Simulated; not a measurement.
## Polymorphs of YAl5N6

All numbers below come from DFT PBE, scalar-relativistic, plane waves, PAW. Settings: cutoff 420 eV, Γ-centred meshes spaced at most about 0.3 Å⁻¹ (2π included), Gaussian smearing. No spin polarisation.

The zero of energy is the elements' standard structures at the same level (N₂ as a molecule); no fitted shifts are applied.

Temperature and zero-point effects are left out. Only the structures computed here compete, so a lower one can exist. Kohn–Sham gaps at this level usually fall short of measured ones.

Invented guesses were relaxed alike, and ends that match in structure were merged. ΔE counts from the first row. Coordination counts N atoms around Al and Y (those within 1.25 times the shortest such distance or 1.15 times the sum of covalent radii; a plus sign parts nearer from farther groups; a slash parts the counts of unlike sites). The ends were matched against large subsets of the Crystallography Open Database and the Materials Project, so a missing match doesn't prove that a structure is unreported.

```
#                         reached from  type and space group  atoms  Å³/atom     coordination  ΔE (meV/atom)  gap on mesh (eV)  in databases
1   Y and Al ordered on wurtzite sites        P31m (No. 157)     12     11.7      Y 4+1, Al 4              0              3.31      no match
2  Y and Al ordered on rock salt sites       P-3m1 (No. 164)     12      9.5        Y 6, Al 6            232              0.34      no match
3  Y and Al ordered on rock salt sites      P4/mmm (No. 123)     12      9.9  Y 6, Al 1+5/2+4            298              0.68      no match
```

The lowest: Space group P31m (No. 157), trigonal, a = 5.635 Å, c = 5.099 Å. Around Y lie 3 N at 2.23 Å, 1 N at 2.38 Å, 1 N at 2.72 Å and 12 Al at 3.12–3.33 Å; around Al on a site of symmetry 3 lie 4 N at 1.86–1.92 Å, 9 Al at 3.12–3.25 Å, 1 N at 3.18 Å and 3 Y at 3.26 Å; around Al on a site of symmetry m lie 4 N at 1.90–1.99 Å, 1 Y at 3.12 Å, 8 Al at 3.12–3.18 Å, 1 N at 3.22 Å and 1 Y at 3.33 Å; N on a site of symmetry 3 has 4 Al at 1.92–1.95 Å; N on a site of symmetry 3m is surrounded by 3 Al at 1.99 Å, 1 Y at 2.38 Å and 1 Y at 2.72 Å; 1 more site not described. Its energy over the elements is −1.339 eV/atom. It lies below the elements, which doesn't yet make it stable against other compounds or structures. An observed structure of this formula, if there is one, may be missing.

```xyz
12
Lattice="5.6352 0.0000 0.0000 -2.8176 4.8802 0.0000 0.0000 0.0000 5.0989" Properties=species:S:1:pos:R:3 pbc="T T T"
Y     0.0000    0.0000    4.9721
Al    2.8176    1.6267    5.0813
Al    0.0000    3.2535    5.0813
Al   -0.9852    1.7064    2.5595
Al    1.8324    3.1738    2.5595
Al    1.9704    0.0000    2.5595
N     2.8176    1.6267    1.9059
N     0.0000    3.2535    1.9059
N     0.0000    0.0000    2.2560
N    -1.0854    1.8800    4.4458
N     1.7322    3.0002    4.4458
N     2.1708    0.0000    4.4458
```

The second: Space group P-3m1 (No. 164), trigonal, a = 2.990 Å, c = 14.665 Å. Around Y lie 6 N at 2.31 Å, 6 Y at 2.99 Å and 6 Al at 3.16 Å; Al on a site of symmetry 3m is surrounded by 6 N at 2.08 Å; Al on a second site of symmetry 3m has 6 N at 2.06–2.09 Å, 9 Al at 2.91–2.99 Å and 3 Y at 3.16 Å; around N on its first site lie 6 Al at 2.08–2.09 Å; 3 more sites not described. Counting N atoms around Al and Y, the first has Y 4+1, Al 4 and the second has Y 6, Al 6. Cells relaxed within their symmetry can be saddle points.

```
Y Al N
1.0
     2.98968    0.00000    0.00000
    -1.49484    2.58914    0.00000
     0.00000    0.00000   14.66496
Y Al N
1 5 6
Direct
  0.00000 0.00000 0.00000
  0.66667 0.33333 0.65941
  0.33333 0.66667 0.81916
  0.66667 0.33333 0.18084
  0.33333 0.66667 0.34059
  0.00000 0.00000 0.50000
  0.00000 0.00000 0.73893
  0.66667 0.33333 0.89570
  0.33333 0.66667 0.10430
  0.00000 0.00000 0.26107
  0.66667 0.33333 0.42033
  0.33333 0.66667 0.57967
```

Some types were kept out of the candidates beforehand, so the set may lack a known form.
